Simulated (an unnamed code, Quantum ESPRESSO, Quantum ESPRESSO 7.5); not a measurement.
## Charging blue phosphorene, 1 layer

How does the Fermi level of blue phosphorene, 1 layer move as charge is added against a counter-electrode?

Main program and level: Quantum ESPRESSO 7.5; plane-wave DFT, PBE, PseudoDojo norm-conserving pseudopotentials (geometry by the unnamed code with PAW datasets; geometry under PBE).

## 1. The structure

The cell holds 2 atoms: 2 P. Its edges and angles: a = 3.280 Å, b = 3.280 Å, c = 17.240 Å, α = 90.0°, β = 90.0°, γ = 120.0°. It derives from P. Vacuum lies along c.

## 2. Relaxation with the unnamed code

A relaxation in the unnamed code fixes the structure of this slab for the runs on it.

input.yaml

```yaml
crystal:
  lattice:
    - [3.28, 0.0, 0.0]
    - [-1.64, 2.8405633244, 0.0]
    - [0.0, 0.0, 17.24]
  atoms:
    - { symbol: P, position: [0.6666666667, 0.3333333333, 0.464037123] }
    - { symbol: P, position: [0.3333333333, 0.6666666667, 0.535962877] }
kpoints:
  mp_grid: { grid: [12, 12, 1] }
hamiltonian:
  xc: pbe
scf:
  occupations: { method: fermi_dirac, width: 0.05 }
  convergence: { dr2_threshold: 1.0e-08 }
efield:
  axis: 3
  dipole_correction: true
  ramp_position: 0.97
  ramp_width: 0.04
relax:
  f_tol: 0.01
  cell: { fix: [c, alpha, beta] }
output:
  write_potential: true
  write_density: true
  volumetric_format: npy
```

Launch:

```
$ dft run input.yaml --threads 2 --pin off --max-ram 4096MiB --backend cpu --events-out ev --progress --plain --runs-dir out
```

Numbers of over 12 decimals in the logs are rounded to 6 here.

What it wrote:

```text
Warning: relax.cell: scf.convergence.dr2_threshold = 1e-8 eV is looser than the 2e-10 eV advised for a relaxation that steers and ends on the stress (1e-10 eV for each atom of the cell: 2). What an SCF threshold leaves in a stress goes as its square root, and in the free energy as the threshold itself, and one threshold admits the most on a small cell: [figures from the program's tests cut] Set scf.convergence.dr2_threshold to 2e-10 eV or tighter. The threshold is an SCF's pass mark: one that does not reach it within its budget of iterations ends unconverged, or closes short of it on a stop that the run arms, and scf.convergence.dr2_threshold's page says what that costs each kind of run
Engine: dft, aarch64-unknown-linux-gnu
Pseudopotentials: kind: paw
Pseudopotential: P, paw, valence charge 5, recommended cutoff 420 eV (normal), P.paw
Functional definition: PBE
  parameter kappa = 0.804
  parameter beta = 0.066725
  exchange = pbe_x(kappa = kappa, mu = beta*pi^2/3)
  correlation = pbe_c(beta = beta)
Crystal: 2 atoms, lattice volume = 160.626 Å³
Basis set: ecut = 420 eV, 3189 PW (Γ), exchange–correlation on 48×48×240 points (8 copies of the dense FFT grid, shifted against one another)
Bands: 9, of which v1, the nominal top of the filled ones, is band 5 counted from 1 (4 counted from 0)
Symmetry: 6 space group operations
k-points: 19 of 144 (time reversal used)
Non-local potential: P, projectors of the file, l = 0: 2, l = 1: 2, l = 2: 2
PAW form: soft (Blöchl's): semilocal exchange-correlation on the pseudo side does not see the compensation charge
PAW one-centre angular grid: P, 110 points (default); XC on 64 Gauss nodes
Initial density: superposition of atomic densities (neutral atoms: chi_scale 0, normalization atom), corrected by the library's trained network
Initial wavefunctions: pseudopotential atomic-orbital guess
Functional: x = pbe(κ = 0.804, μ = 0.219515), c = pbe(β = 0.066725)
SCF iter   1: F=—  HF=-1511.324549 eV  |F-HF|=—  |Δ(HF+E_count)|=         —  Δρ=1.47e-3  dr2=3.67e-3  ethr=1.77e-3  p=-0.000 e·Å  D=-1.17e-4 V/Å  ΔV_dip=0.00 eV  dr2_dipole=3.08e-7  V_vac-E_F(+/−)=5.18/5.18 eV  ⟨swp⟩=8.8  Hψ=1867  notcnv=0
efield: sawtooth ramp at fractional position 0.9700 (set: `efield.ramp_position`, or a place that a band, a saddle search or an elastic batch's reference lends), width 0.0400; the density the first Hamiltonian is built on has a dipole p = -0.000 e·Å; the dipole correction subtracts the counter field D = -1.17e-4 V/Å, which shifts the + side's vacuum level by +0.00 eV against the − side's; the planar-averaged density in the ramp window peaks in size at 7.3e-6 e/Å³
preconditioner: auto → none  [insulator: Δε(μ)=1.877 eV  Ē_g=10.018 eV  σ=0.050 eV  W_gap=1.00  n_scr=8 (ndim 8)  ℏωp=9.3 eV  f_vac=0.672  D(μ)=0.00/eV (n_scr^D=0)  ε∞_Penn≈1.9]
SCF iter   2: F=—  HF=-1511.323560 eV  |F-HF|=—  |Δ(HF+E_count)|=   9.89e-4  Δρ=6.51e-4  dr2=6.33e-4  ethr=3.67e-5  p=0.000 e·Å  D=3.00e-4 V/Å  ΔV_dip=-0.01 eV  dr2_dipole=2.49e-6  V_vac-E_F(+/−)=5.18/5.18 eV  ⟨swp⟩=2.7  Hψ=454  notcnv=0
SCF iter   3: F=—  HF=-1511.323601 eV  |F-HF|=—  |Δ(HF+E_count)|=   4.06e-5  Δρ=2.37e-4  dr2=5.85e-4  ethr=6.33e-6  p=-0.002 e·Å  D=-2.31e-3 V/Å  ΔV_dip=0.04 eV  dr2_dipole=1.22e-4  V_vac-E_F(+/−)=5.21/5.17 eV  ⟨swp⟩=2.6  Hψ=330  notcnv=0
SCF iter   4: F=—  HF=-1511.323523 eV  |F-HF|=—  |Δ(HF+E_count)|=   7.73e-5  Δρ=1.43e-4  dr2=1.31e-4  ethr=5.85e-6  p=0.001 e·Å  D=1.01e-3 V/Å  ΔV_dip=-0.02 eV  dr2_dipole=2.40e-5  V_vac-E_F(+/−)=5.18/5.20 eV  ⟨swp⟩=1.6  Hψ=189  notcnv=0
SCF iter   5: F=—  HF=-1511.323505 eV  |F-HF|=—  |Δ(HF+E_count)|=   1.80e-5  Δρ=5.80e-5  dr2=8.47e-6  ethr=1.31e-6  p=0.000 e·Å  D=2.44e-4 V/Å  ΔV_dip=-0.00 eV  dr2_dipole=1.29e-6  V_vac-E_F(+/−)=5.19/5.20 eV  ⟨swp⟩=2.4  Hψ=224  notcnv=0
SCF iter   6: F=—  HF=-1511.323493 eV  |F-HF|=—  |Δ(HF+E_count)|=   1.22e-5  Δρ=1.84e-5  dr2=3.63e-7  ethr=8.47e-8  p=0.000 e·Å  D=3.44e-5 V/Å  ΔV_dip=-0.00 eV  dr2_dipole=2.80e-8  V_vac-E_F(+/−)=5.19/5.19 eV  ⟨swp⟩=2.5  Hψ=252  notcnv=0
SCF iter   7: F=-1511.323494 eV  HF=-1511.323494 eV  |F-HF|=1.43e-8  |Δ(HF+E_count)|=   6.70e-7  Δρ=2.96e-6  dr2=6.89e-9  ethr=1.00e-10  p=0.000 e·Å  D=3.66e-6 V/Å  ΔV_dip=-0.00 eV  dr2_dipole=1.26e-10  V_vac-E_F(+/−)=5.19/5.19 eV  ⟨swp⟩=9.8  Hψ=1366  notcnv=0
SCF 1 converged in 7 iterations: F = -1511.323494 eV  dr2 = 6.89e-9
  Residual-converged pass: ⟨swp⟩=1.1  Hψ=249  notcnv=0  max |occ|·‖R‖ = 7.0e-9 eV (tolerance 1.0e-8 eV)  dr2=6.89e-9  dr2_onsite=5.49e-11  max |Δocc| = 8.6e-22
  greatest PAW one-centre occupation: 0.818 electrons in one spin orbital (limit 2), on the P atom at site 0 (counted from 0), in its partial waves of l = 0
relax step   1: F+E_penalty+E_count = -1511.32349379 eV  Δ(F+E_penalty+E_count) = +0.000e0 eV  max|allowed force component| = 2.636e-2 eV/Å  Δτ_max = 0.0000 Å  P = +0.025 GPa  Ω = 160.626 Å³  fix = [c, alpha, beta]  reactions: c +0.033 GPa  (7 SCF iters, accepted)
Crystal: 2 atoms, lattice volume = 160.583 Å³
Initial density: handed on by an earlier stage of this run
Initial wavefunctions: those handed on with the density
iter 1 solved again at ethr=8.40e-8 eV; its pass at ethr=3.10e-3 eV (dr2=8.40e-6 eV) is discarded
SCF iter   1: F=—  HF=-1511.323519 eV  |F-HF|=—  |Δ(HF+E_count)|=         —  Δρ=5.37e-5  dr2=7.86e-6  ethr=8.40e-8  p=0.000 e·Å  D=3.66e-6 V/Å  ΔV_dip=-0.00 eV  dr2_dipole=1.25e-10  V_vac-E_F(+/−)=5.19/5.19 eV  ⟨swp⟩=3.3  Hψ=1647  notcnv=0
efield: sawtooth ramp at fractional position 0.9700 (set: `efield.ramp_position`, or a place that a band, a saddle search or an elastic batch's reference lends), width 0.0400; the density the first Hamiltonian is built on has a dipole p = 0.000 e·Å; the dipole correction subtracts the counter field D = 3.66e-6 V/Å, which shifts the + side's vacuum level by -0.00 eV against the − side's; the planar-averaged density in the ramp window peaks in size at 5.5e-8 e/Å³
preconditioner: auto → none  [insulator: Δε(μ)=1.929 eV  Ē_g=10.015 eV  σ=0.050 eV  W_gap=1.00  n_scr=8 (ndim 8)  ℏωp=9.3 eV  f_vac=0.666  D(μ)=0.00/eV (n_scr^D=0)  ε∞_Penn≈1.9]
SCF iter   2: F=—  HF=-1511.323512 eV  |F-HF|=—  |Δ(HF+E_count)|=   7.14e-6  Δρ=1.98e-5  dr2=4.26e-7  ethr=7.86e-8  p=-0.000 e·Å  D=-4.73e-6 V/Å  ΔV_dip=0.00 eV  dr2_dipole=6.19e-10  V_vac-E_F(+/−)=5.19/5.19 eV  ⟨swp⟩=2.1  Hψ=238  notcnv=0
SCF iter   3: F=—  HF=-1511.323512 eV  |F-HF|=—  |Δ(HF+E_count)|=   7.78e-8  Δρ=7.20e-6  dr2=7.42e-8  ethr=4.26e-9  p=0.000 e·Å  D=1.79e-5 V/Å  ΔV_dip=-0.00 eV  dr2_dipole=7.39e-9  V_vac-E_F(+/−)=5.19/5.19 eV  ⟨swp⟩=2.7  Hψ=265  notcnv=0
SCF iter   4: F=—  HF=-1511.323512 eV  |F-HF|=—  |Δ(HF+E_count)|=   8.47e-8  Δρ=6.74e-6  dr2=5.51e-7  ethr=7.42e-10  p=-0.000 e·Å  D=-7.14e-5 V/Å  ΔV_dip=0.00 eV  dr2_dipole=1.19e-7  V_vac-E_F(+/−)=5.19/5.19 eV  ⟨swp⟩=3.1  Hψ=298  notcnv=0  recentre
SCF iter   5: F=-1511.323512 eV  HF=-1511.323512 eV  |F-HF|=1.57e-10  |Δ(HF+E_count)|=   8.72e-8  Δρ=1.74e-6  dr2=2.76e-9  ethr=1.00e-10  p=0.000 e·Å  D=2.15e-6 V/Å  ΔV_dip=-0.00 eV  dr2_dipole=9.57e-11  V_vac-E_F(+/−)=5.19/5.19 eV  ⟨swp⟩=8.7  Hψ=1157  notcnv=0
SCF 2 converged in 5 iterations: F = -1511.323512 eV  dr2 = 2.76e-9
relax step   2: F+E_penalty+E_count = -1511.32351213 eV  Δ(F+E_penalty+E_count) = -1.834e-5 eV  max|allowed force component| = 3.124e-3 eV/Å  Δτ_max = 0.0010 Å  P = +0.011 GPa  Ω = 160.583 Å³  energy of the carried Pulay correction = +1.345e-6 eV  fix = [c, alpha, beta]  reactions: c -0.004 GPa  (5 SCF iters, accepted)
Initial wavefunctions: pseudopotential atomic-orbital guess (no wavefunctions were taken with the density)
iter 1 solved again at ethr=1.59e-6 eV; its pass at ethr=3.10e-3 eV (dr2=1.59e-4 eV) is discarded
SCF iter   1: F=—  HF=-1511.323528 eV  |F-HF|=—  |Δ(HF+E_count)|=         —  Δρ=1.83e-6  dr2=3.23e-9  ethr=1.59e-6  p=0.000 e·Å  D=2.15e-6 V/Å  ΔV_dip=-0.00 eV  dr2_dipole=9.49e-11  V_vac-E_F(+/−)=5.19/5.19 eV  ⟨swp⟩=3.2  Hψ=2407  notcnv=0
efield: sawtooth ramp at fractional position 0.9700 (set: `efield.ramp_position`, or a place that a band, a saddle search or an elastic batch's reference lends), width 0.0400; the density the first Hamiltonian is built on has a dipole p = 0.000 e·Å; the dipole correction subtracts the counter field D = 2.15e-6 V/Å, which shifts the + side's vacuum level by -0.00 eV against the − side's; the planar-averaged density in the ramp window peaks in size at 6.0e-8 e/Å³
eigensolver tolerance schedule: the retry pair's looser diagonalisation over-reported the residual by 49289.57 of it (diagonalisation noise at an unbounded share of the residual, at the tolerance the schedule requests for it); recorded, not acted on — ethr = c·dr2/N_el stays at c = 1.0e-1
preconditioner: auto → none  [insulator: Δε(μ)=1.931 eV  Ē_g=10.014 eV  σ=0.050 eV  W_gap=1.00  n_scr=8 (ndim 8)  ℏωp=9.3 eV  f_vac=0.666  D(μ)=0.00/eV (n_scr^D=0)  ε∞_Penn≈1.9]
SCF iter   2: F=—  HF=-1511.323512 eV  |F-HF|=—  |Δ(HF+E_count)|=   1.60e-5  Δρ=1.04e-6  dr2=3.93e-9  ethr=3.23e-11  p=-0.000 e·Å  D=-5.16e-6 V/Å  ΔV_dip=0.00 eV  dr2_dipole=6.74e-10  V_vac-E_F(+/−)=5.19/5.19 eV  ⟨swp⟩=15.9  Hψ=1735  notcnv=0
SCF iter   3: F=-1511.323512 eV  HF=-1511.323512 eV  |F-HF|=6.21e-9  |Δ(HF+E_count)|=  3.08e-10  Δρ=8.69e-7  dr2=5.64e-9  ethr=3.23e-11  p=0.000 e·Å  D=7.29e-6 V/Å  ΔV_dip=-0.00 eV  dr2_dipole=1.18e-9  V_vac-E_F(+/−)=5.19/5.19 eV  ⟨swp⟩=7.4  Hψ=1032  notcnv=0
SCF 3 converged in 3 iterations: F = -1511.323512 eV  dr2 = 5.64e-9
relax step   3: F+E_penalty+E_count = -1511.32351203 eV  Δ(F+E_penalty+E_count) = +9.821e-8 eV  max|allowed force component| = 3.110e-3 eV/Å  Δτ_max = 0.0000 Å  P = +0.011 GPa  Ω = 160.583 Å³  fix = [c, alpha, beta]  reactions: c -0.004 GPa  stress off target by 1.80e-2 GPa on what of the cell is left free  SCF on the basis re-selected at this cell (its energy is not comparable with the rows above)  (3 SCF iters)
basis re-selected at this cell: Δ(F+E_penalty+E_count) = +9.821e-8 eV, ΔP = -0.000 GPa vs the last step (what re-selecting the basis moved, of the pressure what is left beyond the Pulay correction that the steps carried, after the strain that the cell walked since its last selection, with what the two solves' SCF thresholds leave and, on support functions, any second-order correction that the steps lacked; it is no m [...]
SCF converged after 3 iterations
Free energy (F): -1511.323512 eV
Harris-Foulkes:  -1511.323512 eV  (|F-HF|=6.21e-9)
Internal energy: -1511.323512 eV  (E = F + TS)
E sigma→0 (E₀):  -1511.323512 eV
Fermi energy:    -2.239762 eV
Dipole field:    D = -0.000044 V/Å  (p = -0.000039 e·Å, saw-weighted, corrected)
Work function:   Φ+ = 5.1920 eV   Φ− = 5.1912 eV
Levels:          The Fermi level and band energies are counted from a zero that moves with the ramp; work functions are not
--- Per-component energies (eV) ---
  E_band       = -84.130280
  E_kinetic    = 138.594037
  E_local      = -2028.096918  (includes V_loc(G=0)·N_el)
  E_nonlocal   = 67.939884
  E_hartree    = 936.208500
  E_xc         = -121.806725
  E_vxc        = -119.917404  (∫ρ·V_xc dr)
  E_paw        = -1138.662620  (= ΣΔE_a)
  E_vpaw       = -15.066903  (= ΣTr[D̂ρ^β])
  E_aug_tail   = 0.000007  (compensation charges beyond the density's cutoff)
  E_efield     = 0.000000  (sawtooth field / dipole correction)
  E_vefield    = 0.000076  (∫n·V_field dr)
  E_ewald      = 634.500323
  E_smearing   = -0.000000  (= −TS)
  E_closure    = -0.000000  (closes the sum)
  Σ components = -1511.323512   (vs F -1511.323512, Δ=0.00e0)
--- Forces (eV/Å), atoms counted from 1 ---
  atom   1  P      0.00000000    -0.00000000     0.00311421
  atom   2  P      0.00000000     0.00000000    -0.00310595
  max |Σ_I F_I| component: 8.27e-6 eV/Å
--- Stress (GPa, compression-positive) ---
        0.017990      -0.000000       0.000000
       -0.000000       0.017990      -0.000000
        0.000000      -0.000000      -0.003855
  P = ⅓ Tr σ = 0.0107 GPa (0.107 kbar)
--- Band table (eV; the first three rows and the last of 19) ---
  k-point 0: bands = ["-17.3318", "-9.6119", "-3.6213", "-3.3418", "-3.3418", "0.5460", "0.6835", "0.6835", "2.1563"]
  k-point 1: bands = ["-17.2200", "-9.5376", "-4.2261", "-3.5896", "-3.5558", "0.3640", "0.9995", "1.4075", "2.2998"]
  k-point 2: bands = ["-16.8871", "-9.3612", "-5.8113", "-4.1250", "-3.3898", "-0.3046", "1.6365", "2.3902", "2.6968"]
  k-point 18: bands = ["-12.8551", "-12.8551", "-8.5578", "-4.9394", "-4.9393", "-1.0393", "2.3143", "2.3144", "5.0653"]
--- Relaxed structure (2 steps of the walk, 2 accepted, 1 SCFs on fresh bases) ---
  F+E_penalty+E_count = -1511.32351203 eV   max|allowed force component| = 3.110e-3 eV/Å   (the final SCF, on the basis selected at the relaxed cell)
  cell:  # Å, volume = 160.5826 Å³
    - [3.279558, 0.0, 0]
    - [-1.639779, 2.840181, 0]
    - [0, 0, 17.24]
  atoms:
    - { symbol: P, position: [0.666667, 0.333333, 0.463981] }
    - { symbol: P, position: [0.333333, 0.666667, 0.536019] }
```

The job ended after 4.5 s (2 threads of Arm Neoverse V2, shared host; peak memory 0.37 GiB; 8.2 s of CPU time).

Little changed from the start: no atom moved by 0.005 Å and no cell edge by 0.1 %.

Numbers from this step:

- free energy: -1511.3235 eV
- Fermi energy: -2.240 eV
- gap by band count: 1.931 eV
- symmetry operations: 6
- dipole along the normal: -3.92e-5 e·Å
- vacuum level at the upper face over a Fermi level inside the gap: 5.192 eV
- vacuum level at the lower face over a Fermi level inside the gap: 5.191 eV

(Part 1 of 5 ends here.)

[Logs are printed without paths, hosts, clocks, repeated set-up lines and the standing remarks that a program may print on its own settings, such as how far it seeks lower states.]

[Hosts, paths, dates, database ids (printed as entryN), source tags and the programs' standing remarks are cut or masked in the printed files.]

[Maps of the electrostatic potential energy from the unnamed code leave out the sawtooth potential of an applied field or a dipole correction, so their vacuum need not be flat; planar profiles and work functions include it.]
